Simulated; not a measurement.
Sr5AlO2: a bulk modulus from differences

The structure comes from a proposed guess, relaxed at this level; another structure or a mixture of phases may lie lower.

Theory: DFT PBE, scalar-relativistic, plane waves, PAW. Settings of the last relaxation (8-atom cell): 420 eV, 6×6×6 k points, Gaussian smearing of 0.10 eV, no spin polarisation.

```
CELL_PARAMETERS angstrom
2.60777 -7.84415 0.00000
2.60777 7.84415 0.00000
0.00000 0.00000 5.35749
ATOMIC_POSITIONS crystal
Sr 0.83104 0.16896 0.50000
Sr 0.16896 0.83104 0.50000
Sr 0.35472 0.64528 0.00000
Sr 0.64528 0.35472 0.00000
Sr 0.50000 0.50000 0.50000
Al 0.00000 0.00000 0.00000
O 0.66447 0.33553 0.50000
O 0.33553 0.66447 0.50000
```

The cell was set to several volumes, with shape and atoms relaxed at each where symmetry leaves them free. Pressure is positive in compression, and energies count from the lowest row. No row has a gap on its mesh.

```
row  V (Å³/atom)  P (GPa)  ΔE (meV/atom)
  1       24.110     6.01           54.8
  2       24.932        ?              ?
  3       25.754     2.53           12.1
  4       26.576     1.16            2.8
  5       27.398     0.00            0.0
  6       28.220    -0.99            2.6
  7       29.042    -1.83            9.9
  8       30.138    -2.72           25.5
```

Question: Find B = −V·ΔP/ΔV from rows 4 and 6 and from rows 1 and 3, and from the two its slope B′ and its value B0 at zero pressure.

Answer: Rows 4 and 6 give −(26.576 + 28.220)/2 × (-0.99 − (1.16))/(28.220 − 26.576) = 35.8 GPa at a mean pressure of 0.08 GPa. Rows 1 and 3 give −(24.110 + 25.754)/2 × (2.53 − (6.01))/(25.754 − 24.110) = 52.8 GPa at a mean pressure of 4.27 GPa. So B′ = (52.8 − 35.8)/(4.27 − (0.08)) = 4.06 and B0 = 35.8 − 4.06 × (0.08) = 35.5 GPa. A third-order Birch–Murnaghan fit to all the energies gives B0 = 35.3 GPa and B′ = 4.5.

Question: Estimate the pressure and energy of row 2.

Answer: From row 5, V0 = 27.398 × (1 + (0.00)/35.5) = 27.398 Å³/atom. Murnaghan's form P = (B0/B′)·[(V0/V)^B′ − 1] gives (35.5/4.06) × [(27.398/24.932)^4.06 − 1] = 4.08 GPa; the computed pressure is 4.14 GPa, so the estimate is off by -0.06 GPa. The work of compression from row 3, with the mean of the two pressures, gives ΔE = 12.1 + (4.08 + 2.53)/2 × (25.754 − 24.932)/160.2 × 1000 = 29.1 meV/atom (1 eV/Å³ = 160.2 GPa); the computed value is 29.0 meV/atom.

An odd number of electrons in the primitive cell allows no gap without spin; a larger cell or a magnetic state could open one. All volumes keep the k mesh of the relaxed cell. A later test with randomly moved atoms came back to the same energy, though modes that don't fit the test's cell weren't probed.

Wall time of the runs with 8 atoms in the input, where recorded: PBE cell relaxation (2 runs), 42 s to 2.9 min each; PBE fixed-volume relaxation (7 runs), 95 s to 3.2 min each. They ran on one thread of AMD EPYC 7R43 (Zen 3). Launch command: `dft run input.yaml --threads 1 --pin off --max-ram 2560MiB --backend cpu --events-out ev --progress --plain --runs-dir out`. The times give a sense of scale, and aren't a controlled comparison. The hosts were shared, and the program was a development build.
